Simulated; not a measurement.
## Two states of CrHgF$_{6}$

```
CELL_PARAMETERS angstrom
5.13685 0.00000 0.00000
-0.16367 -5.54783 0.00000
0.00000 0.00000 15.22946
ATOMIC_POSITIONS crystal
F 0.00188 0.58089 0.13495
F 0.53041 0.44758 0.22037
F 0.49056 0.65736 0.06552
F 0.36141 0.88068 0.22127
F 0.82959 0.01013 0.14053
F 0.33625 0.15475 0.03527
Cr 0.70476 0.72994 0.17580
Hg 0.14125 0.21766 0.16838
```

Method: PBE, with U_eff = 4.0 eV on Cr d (all-electron-ortho-atomic projectors); PAW, plane waves to 420 eV, 4×3×1 (shifted by 0.5, 0, 0 steps) mesh, fermi-dirac occupations (width 0.1 eV), atoms fixed.

State A: F3 down, F6 down, Cr7 up (collinear spin). State B: no moments (no spin polarisation).

**Question.** Compare the two self-consistent states.

**Answer.** State A is lower by 298.4 meV an atom at zero smearing; in free energy at this smearing B lies +297.7 meV an atom from A.

```
state  free energy (meV/atom)  largest moment in a small sphere (μB)  net moment (μB/cell)           gap on mesh (eV)  pressure (GPa)  largest force (eV/Å)
    A                     0.0                                   2.22                  2.01  0.04 (under the smearing)             0.3                  6.11
    B                   297.7                                   0.00                  0.00                       0.31            -0.6                  6.77
```

Origin: a slab in vacuum, so it need not be a known compound. Caveats: the exchange-correlation potential is rough where the density is thin; another magnetic order, which this cell may not hold, can open a gap; the k mesh is coarse if the cell is a metal; atoms or cell far from equilibrium; stress is the mean over slab and vacuum; an odd or shifted mesh can miss the band edges, so this level's true gap may be smaller; no spin-orbit coupling, which can shift this gap by tenths of an eV.

Cost: of two timed runs behind this (inputs of 8 atoms), the shorter took 67 s of wall time and the longer 98 s, on one thread (processor not recorded). The program was a development build.
